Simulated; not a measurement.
A relaxed cell of MgMnC6N6 is given with its symmetry left out. The cell was found from a structure generator's guess, not taken from experiment.

All numbers below come from DFT PBE, scalar-relativistic, plane waves, PAW. Cutoff 420 eV, Γ-centred mesh, Gaussian smearing, collinear spin.

```
Mg Mn C N
1.0
     0.00000    5.38823    5.38823
     5.38823    0.00000    5.38823
     5.38823    5.38823    0.00000
Mg Mn C N
1 1 6 6
Direct
  0.00000 0.00000 0.00000
  0.50000 0.50000 0.50000
  0.78682 0.21318 0.21318
  0.21318 0.78682 0.21318
  0.21318 0.21318 0.78682
  0.21318 0.78682 0.78682
  0.78682 0.21318 0.78682
  0.78682 0.78682 0.21318
  0.67810 0.32190 0.32190
  0.32190 0.67810 0.32190
  0.32190 0.32190 0.67810
  0.32190 0.67810 0.67810
  0.67810 0.32190 0.67810
  0.67810 0.67810 0.32190
```

The zero of energy is the elements' standard structures at the same level (N₂ as a molecule); no fitted shifts are applied.

**Question.** Find its symmetry and describe it.

**Answer.** Fm-3m (No. 225). Conventional cell: a = 10.776 Å. Mg has 6 C at 2.30 Å; Mn is surrounded by 6 N at 1.92 Å; around C lie 1 N at 1.17 Å and 1 Mg at 2.30 Å; around N lie 1 C at 1.17 Å and 1 Mn at 1.92 Å.

**Question.** How far does it lie from the elements in energy?

**Answer.** +0.374 eV/atom. The separate elements lie lower, so it is unstable against them.

**Question.** Is it a metal?

**Answer.** No, the gap on the 6×6×6 mesh is 1.61 eV.

**Question.** Which magnetic moments does it keep?

**Answer.** 0.21 μB per atom net, the space between the atoms included; by site: Mn 2.3 μB.

**Question.** From what recipe could a structure generator have reached it?

**Answer.** One such recipe: cyanide-bridged rock-salt net of two metals, 0 guest cations a cell (Fm-3m, No. 225). Other recipes can lead to the same cell.

The last run used collinear spin, a 6×6×6 mesh for its 14-atom cell and Gaussian smearing of 0.02 eV. Kohn–Sham gaps at this level usually fall short of measured ones. The reference form of C is held partly by dispersion forces, which this level lacks. The magnetic state reached may not be the lowest. Symmetry constrained the relaxation, so the result can be a saddle point. Another cell of MgMnC6N6 relaxed alike, in Fm-3m, lies 178 meV/atom lower, so this cell isn't the stable form at this level.

Wall times with 14 atoms in the input, where recorded: PBE single point, 11 s; PBE cell relaxation (3 runs), 46 to 87 s each. They ran on one thread of AMD EPYC 9R45 (Zen 5) or Intel Xeon 6975P-C (Granite Rapids). Launch command: `dft run input.yaml --threads 1 --pin off --max-ram 2560MiB --backend cpu --events-out ev --progress --plain --runs-dir out`. Each time covers all that its run computed. The hosts were shared with other jobs. The program was a development build.
